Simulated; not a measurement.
**HfO2 with Si replacing Hf: Gradients around a point defect**

Defect: Si replacing Hf, neutral cell, 24 atoms; a supercell of HfO2 (fluorite type, Fm-3m) built from a structure deposited in the COD, with the ions relaxed around the defect (PBE, within the symmetry of the start).

```cif
data_Hf7SiO16
_symmetry_space_group_name_H-M 'Fm-3m'
_symmetry_Int_Tables_number 225
_cell_length_a 10.2300
_cell_length_b 10.2300
_cell_length_c 10.2300
_cell_angle_alpha 90.000
_cell_angle_beta 90.000
_cell_angle_gamma 90.000
loop_
_atom_site_label
_atom_site_type_symbol
_atom_site_symmetry_multiplicity
_atom_site_Wyckoff_symbol
_atom_site_fract_x
_atom_site_fract_y
_atom_site_fract_z
Si Si 4 a 0.0000 0.0000 0.0000
Hf2 Hf 24 d 0.2500 0.2500 0.0000
Hf8 Hf 4 b 0.5000 0.5000 0.5000
O9 O 32 f 0.1200 0.1200 0.1200
O12 O 32 f 0.6262 0.3738 0.3738
```

One atom of each set is listed; the run and its k-mesh use a cell of 24 atoms with edges of 7.23, 7.23, 7.23 Å.

The numbers come from a DFT calculation (r2SCAN, plane waves and PAW, scalar-relativistic, 500 eV cutoff, Γ-centred 3×3×3 k-points, Fermi–Dirac smearing 0.01 eV).

Conventions: |V_zz| ≥ |V_yy| ≥ |V_xx|, η = (V_xx − V_yy)/V_zz, C_Q = eQV_zz/h.

Moments used: Q(17O) = -25.58 mb; Q(177Hf) = 3365 mb. A dash for C_Q marks nuclei without such a moment.

Q: List the sites by distance from the defect with their parameters.

A: The run is not spin-polarised.

```tsv
site	atoms alike	distance (Å)	V_zz (10²¹ V/m²)	η	C_Q (MHz)
Si	1	0.00	0.00	–	–
O9	8	2.13	4.54	0.00	-2.81
Hf2	6	3.62	4.33	0.57	352
O12	8	4.24	1.26	0.00	-0.779
Hf8	1	5.12	0.00	–	0
```

In the pure host every site is cubic and has no gradient, so all of these come from the defect and its images.

The impurity has 8 O at 2.13 Å, 12 Hf at 3.62 Å.

The defect repeats with the cell of 24 atoms, so it feels its images. Hf2, O12 and Hf8 lie about as near to a second image as to the first, so V_zz and η there (zeros too) aren't those beside a lone defect. The relaxation keeps the site symmetry m-3m of the start, so the impurity can't leave its site; a start off the site could end lower. The symmetry of the start holds Si at 2.13 Å from its nearest O, well beyond a usual Si–O bond. This is probably a saddle point: let free, the atom would likely move off the site and bind to fewer neighbours, so the values at and beside it aren't those of the real defect. This high-symmetry form of HfO2 is unstable when cold, to shifts of the oxygen columns, towards the tetragonal form. The symmetry of the cell holds that distortion back, wholly or in part, and it would change the field gradients, the more the larger the distortion. Without spin–orbit coupling the gradients at and beside Hf can be off by some per cent, at some sites by more. The cell keeps the host's lattice, and with the defect in it the r2SCAN pressure is -15 GPa.

The run behind this (24 atoms in its input) took 45 s (wall time) on one thread of Arm Neoverse V2. The command was `dft run input.yaml --threads 1 --pin off --max-ram 3072MiB --backend cpu --events-out ev --progress --plain --runs-dir out`. The machine was shared with other jobs. The program was a development build.
